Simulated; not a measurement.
All numbers below come from an electronic-structure code, DFT PBE, scalar-relativistic, plane waves, PAW. All cells share a 420 eV cutoff and Γ-centred k meshes spaced at most about 0.3 Å⁻¹ (about 0.25 or finer for metals, 2π included). No spin polarisation in the final relaxations.

Temperature and zero-point effects are left out.

Two relaxed structures of KSr₃Mg:

A.

```yaml
crystal:
  lattice:
    - [7.83615, 0.00000, 0.00000]
    - [-3.91807, 6.78630, 0.00000]
    - [0.00000, 0.00000, 6.84388]
  atoms:
    - { symbol: K, position: [0.00000, 0.00000, 0.00000] }
    - { symbol: Sr, position: [0.50000, 0.00000, 0.50000] }
    - { symbol: Sr, position: [0.00000, 0.50000, 0.50000] }
    - { symbol: Sr, position: [0.50000, 0.50000, 0.50000] }
    - { symbol: Mg, position: [0.00000, 0.00000, 0.50000] }
```

B.

```yaml
crystal:
  lattice:
    - [8.43080, 0.00000, 0.00000]
    - [-4.21540, 7.30129, 0.00000]
    - [0.00000, 0.00000, 6.57583]
  atoms:
    - { symbol: K, position: [0.00000, 0.00000, 0.50000] }
    - { symbol: Sr, position: [0.50000, 0.00000, 0.50000] }
    - { symbol: Sr, position: [0.00000, 0.50000, 0.50000] }
    - { symbol: Sr, position: [0.50000, 0.50000, 0.50000] }
    - { symbol: Mg, position: [0.00000, 0.00000, 0.00000] }
```

**Question.** Which would you expect to be lower, and how large is the difference?

**Answer.** A is lower, by 267 meV/atom. A has space group P6/mmm (No. 191), 72.8 Å³/atom and no gap on its mesh; B has space group P6/mmm (No. 191), 81.0 Å³/atom and no gap. Counting all near atoms (those within 1.25 times the shortest distance at each site; a plus sign parts nearer from farther groups), A has K 2, Sr 6, Mg 2+6 and B has K 2, Sr 6, Mg 2. The denser one is the lower, and pressure would at first widen the difference. Even the lower one lies +0.41 eV/atom against the reference forms of the elements (uncorrected), so neither is stable at this level. In A, around K lie 2 Mg at 3.42 Å; Sr has 4 Sr at 3.92 Å and 2 Mg at 3.92 Å; Mg has 2 K at 3.42 Å and 6 Sr at 3.92 Å. In B, K is surrounded by 2 Mg at 3.29 Å and 6 Sr at 4.22 Å; Sr is surrounded by 2 K at 4.22 Å and 4 Sr at 4.22 Å; Mg has 2 K at 3.29 Å. Both come from invented guesses. A third cell relaxed alike, in Pm-3m, lies 227 meV/atom below the lower of the two.

Cells relaxed within their symmetry can be saddle points.

Cost: 3 of the runs behind this (PBE cell relaxation; inputs of 5 atoms) took 22 to 79 s of wall time each, on one thread of Arm Neoverse V1. Launch command: `dft run input.yaml --threads 1 --pin off --max-ram 2560MiB --backend cpu --events-out ev --progress --plain --runs-dir out`. The hosts were shared with other jobs. The program was a development build.
